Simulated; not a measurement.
Theory: DFT PBE, scalar-relativistic, plane waves, PAW. Settings: cutoff 420 eV, Γ-centred meshes spaced at most about 0.3 Å⁻¹, and about 0.25 Å⁻¹ or finer for metals (2π included), Gaussian smearing. No spin polarisation in the final relaxations.

Temperature and zero-point effects are left out.

Two forms of B3Ru were relaxed alike.

1.

Space group Pm-3m (No. 221). a = 3.191 Å, b = 3.191 Å, c = 3.191 Å, α = 90.00°, β = 90.00°, γ = 90.00°
```tsv
atom	site	symmetry	x	y	z
B	3c	4/mm.m	0.0000	0.5000	0.5000
Ru	1a	m-3m	0.0000	0.0000	0.0000
```

2.

Space group P6_3/mmc (No. 194). a = 4.578 Å, b = 4.578 Å, c = 3.497 Å, α = 90.00°, β = 90.00°, γ = 120.00°
| atom | site | symmetry | x | y | z |
| --- | --- | --- | --- | --- | --- |
| B | 6h | mm2 | 0.8685 | 0.7369 | 0.2500 |
| Ru | 2c | -6m2 | 0.3333 | 0.6667 | 0.2500 |

Question: Which is lower in energy, and by how much?

Answer: Cell 2 is lower, by 0.34 eV/atom. Cell 1 has the Cu3Au (L1_2) type, space group Pm-3m (No. 221), 8.1 Å³/atom and no gap on its mesh; cell 2 has the Ni3Sn (D0_19) type, space group P6_3/mmc (No. 194), 7.9 Å³/atom and no gap. Counting B atoms around Ru (those within 1.25 times the shortest such distance or 1.15 times the sum of covalent radii, 1.27 where that leaves under three), cell 1 and cell 2 both have Ru 12. Cell 2 holds B–B units of three or more atoms (shortest 1.81 Å); in cell 1 the shortest B–B distance is 2.26 Å. Even the lower one lies +0.49 eV/atom against the reference forms of the elements (uncorrected), so neither is stable at this level. Both come from invented guesses. A third cell relaxed alike, in P-6m2, lies 0.64 eV/atom below the lower of the two.

Cells relaxed within their symmetry can be saddle points.

Timing: 3 of the runs behind this (PBE cell relaxation; inputs of 4 to 8 atoms) took 13 to 85 s of wall time each, on one thread of Arm Neoverse V1. Launch command: `dft run input.yaml --threads 1 --pin off --max-ram 2560MiB --backend cpu --events-out ev --progress --plain --runs-dir out`. The hosts were shared, and the program was a development build.
